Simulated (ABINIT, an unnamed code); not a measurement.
# TiTe: 3 runs at one level of theory

```
CELL_PARAMETERS angstrom
3.63109 0.00000 0.00000
0.00000 3.63109 0.00000
0.00000 0.00000 3.63109
ATOMIC_POSITIONS crystal
Ti 0.00906 0.00193 0.99742
Te 0.48858 0.50160 0.50026
```

The cell comes from a database or a generator and needn't be the stable form of this composition.

Atoms were shifted at random by some hundredths of an Å from the given cell, which wasn't relaxed again for these runs.

Alike in all runs: task single point; functional PBE; k mesh 7 × 7 × 7; occupations fermi-dirac, width 0.05 eV; no spin polarisation; no spin-orbit coupling. Pressure is positive in compression and, in plane waves, holds the error of the finite cutoff, which the unnamed code's Pulay term estimates and takes out.

| program and potentials | plane-wave cutoff (eV) | notes | pressure (GPa) | energy over the undisturbed cell (meV/atom) |
| --- | --- | --- | --- | --- |
| unnamed code, all-electron LAPW, scalar-relativistic | - | - | -10.97 | - |
| ABINIT, JTH PAW PBE v2.0 | 408 | 9 valence electrons an atom on average | -10.53 | -0.07 |
| unnamed code, unnamed-code PAW (earlier soft set) | 420 | 14 valence electrons an atom on average; Pulay term of +0.02 GPa included | -10.95 | 0.04 |

The pressure spans -10.97 (unnamed code, all-electron LAPW, scalar-relativistic) to -10.53 GPa (ABINIT, JTH PAW PBE v2.0), with all-electron results at -10.97. The cell lies far from this level's equilibrium.

The functional is the same throughout but for its coding, so the spread measures potentials, basis and numerics; runs on potential files found faulty are left out.

Wall-clock times with 2 atoms in the input: PBE single point in the unnamed code (2 runs), 8.1 s to 1.8 min each. They ran on one thread of various Arm Neoverse and Intel Xeon processors. The hosts were shared with other jobs. The unnamed code was a development build.
